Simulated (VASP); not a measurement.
Runs of VASP 6.6.1 on CuF2. Symmetry: C2/m, No. 12, monoclinic system. The conventional cell has a = 5.188 Å, b = 3.180 Å, c = 3.658 Å, α = 90.00°, β = 90.04°, γ = 90.00°. Cu (site symmetry 2/m) has 6 F at 1.93 to 2.14 Å as nearest neighbours. F (site symmetry m) is surrounded by 3 Cu at 1.93 to 2.14 Å. The cell comes from a database or a generator and needn't be the stable form of this composition.

```tsv
level	potentials or basis	spin	U	fixed moment (μB)	gap on the mesh (eV)	pressure (GPa)	moment (μB)	largest force (eV/Å)
LDA+U	VASP PAW LDA potentials, release 64 (Cu, F)	collinear, ferromagnetic start	Cu d U = 7 eV	-	2.19	-8.4	1.00	2.19
LDA+U	VASP PAW LDA potentials, release 64 (Cu, F)	collinear, random start	Cu d U = 7 eV	-	2.19	-8.5	1.00	2.19
PBEsol+U	VASP PAW PBE potentials, release 64 (Cu, F)	non-collinear, random start	Cu d U = 8 eV	-	(a)	-1.8	1.00	2.11
LDA+U	VASP PAW LDA potentials, release 64 (Cu, F)	off	Cu d U = 7 eV	-	(b)	-8.4	-	1.96
LDA+U	VASP PAW LDA potentials, release 64 (Cu, F)	collinear, ferromagnetic start	Cu d U = 7 eV	4	-	39.9	4.00	1.49
```

Alike in all rows: task single point; cell as given; k mesh 7 × 7 × 5; cutoff (eV) 520; smearing gaussian 0.05 eV.

Estimate the missing entries.

(a) 3.03; (b) none.

Caveats: a cell with one magnetic atom can't hold antiferromagnetic order, which such compounds often take (some runs); an odd mesh through Γ misses points on the zone boundary, where band edges often lie (some runs); forces of over 1 eV/Å show positions far from the minimum, so gaps and moduli don't describe the material at rest (some runs); the PAW data sets were made with another functional, which shifts forces and pressure a little (some runs); an odd number of electrons without spin polarisation forces a metal (some runs); a magnetic or distorted state may lie lower (some runs); U without spin polarisation on a metal has little footing (some runs).

Wall-clock times with 3 atoms in the input: LDA+U single point (4 runs), 51 s to 5.1 min each; PBEsol+U single point, 20 min. They ran on one MPI rank of Intel Xeon Platinum 8175M (Skylake/Cascade Lake). Launch command of the longest: `mpirun -np 1 vasp_ncl > vasp.out`. This isn't a like-for-like benchmark. The hosts were shared with other jobs.
